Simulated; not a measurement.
# ThSb (rocksalt): zero-pressure volume and bulk modulus with revPBE + D4

The task here is to estimate one member of a computed series from the others.

Computed with an electronic-structure code (DFT revPBE + D4, scalar-relativistic, plane waves, PAW, unless a step's input says otherwise).

2 further runs of the same task are left out: 1 for a known fault of the program, 1 that didn't finish.

## Starting point

It takes space group Fm-3m (No. 225, cubic). The conventional cell has a = 6.318 Å, b = 6.318 Å, c = 6.318 Å, α = 90.00°, β = 90.00°, γ = 90.00°. Around Th (site symmetry m-3m) lie 6 Sb at 3.16 Å. Sb (site symmetry m-3m) has 6 Th at 3.16 Å as nearest neighbours.

As a file:

```cif
data_structure
_symmetry_space_group_name_H-M 'P 1'
_symmetry_Int_Tables_number 1
_cell_length_a 4.4675
_cell_length_b 4.4675
_cell_length_c 4.4675
_cell_angle_alpha 60.000
_cell_angle_beta 60.000
_cell_angle_gamma 60.000
_cell_volume 63.05
loop_
_atom_site_label
_atom_site_type_symbol
_atom_site_fract_x
_atom_site_fract_y
_atom_site_fract_z
_atom_site_occupancy
Th1 Th 0.50000 0.50000 0.50000 1
Sb1 Sb 0.00000 0.00000 0.00000 1
```

At PBE, an earlier run found 2.12 GPa for this cell of 31.525 Å³/atom (6×6×6 mesh), a metal on this mesh.

Set-up of the first run:

File input.yaml:

```yaml
crystal:
  lattice:
    - [0.0, 3.158998374, 3.158998374]
    - [3.158998374, 0.0, 3.158998374]
    - [3.158998374, 3.158998374, 0.0]
  atoms:
    - { symbol: Th, position: [0.5, 0.5, 0.5] }
    - { symbol: Sb, position: [0.0, 0.0, 0.0] }
basis:
  ecutwfc: 420
  ecutrho_ratio: 4
kpoints:
  mp_grid: { grid: [6, 6, 6] }
hamiltonian:
  xc: revpbe
  dispersion: d4
scf:
  occupations: { method: gaussian, width: 0.05 }
output:
  forces: true
  stress: true
  eigenvalues: true
```

Command:

```
> dft run input.yaml --threads 4 --pin off --max-ram 6144MiB --backend cpu --events-out ev --progress --plain --runs-dir out
```

Steps of the session up to this table: At the given cell; Stepping to 31.358 Å³/atom; Stepping to 31.229 Å³/atom; Volume × 0.98 of the new zero; Volume × 1.02 of the new zero; Volume × 0.96 of the new zero; Volume × 1.04 of the new zero.

One table of the session follows, with a row left open; its other results are not shown here.

It belongs to the step «Energy and pressure against volume». 

```
volume (Å³/atom)  energy (meV/atom)  pressure (GPa)
          29.980              14.46            3.85
          30.605                  ?               ?
          31.229               0.00            0.00
          31.854               3.24           -1.63
          32.479              12.50           -3.10
```

Q: Estimate the row for volume (Å³/atom) = 30.605 from the others.

Worked estimate for «energy (meV/atom)». A straight line through the neighbours (29.980, 14.46) and (31.229, 0.00) gives 14.46 + (0.00 − 14.46) × (30.605 − 29.980) / (31.229 − 29.980) = 7.22; a parabola fitted to 3 rows on both sides gives 3.74.

As computed: energy (meV/atom): 3.49; pressure (GPa): 1.82. In «energy (meV/atom)» the line misses by +3.73 and the parabola by +0.25.

Run times: 8 of the runs behind this (inputs of 2 atoms) took 0.47 to 0.59 s of wall time each (median 0.56 s), on 4 threads of Arm Neoverse V2. Of these: PBE single point, 0.47 s. The hosts were shared, and the program was a development build.
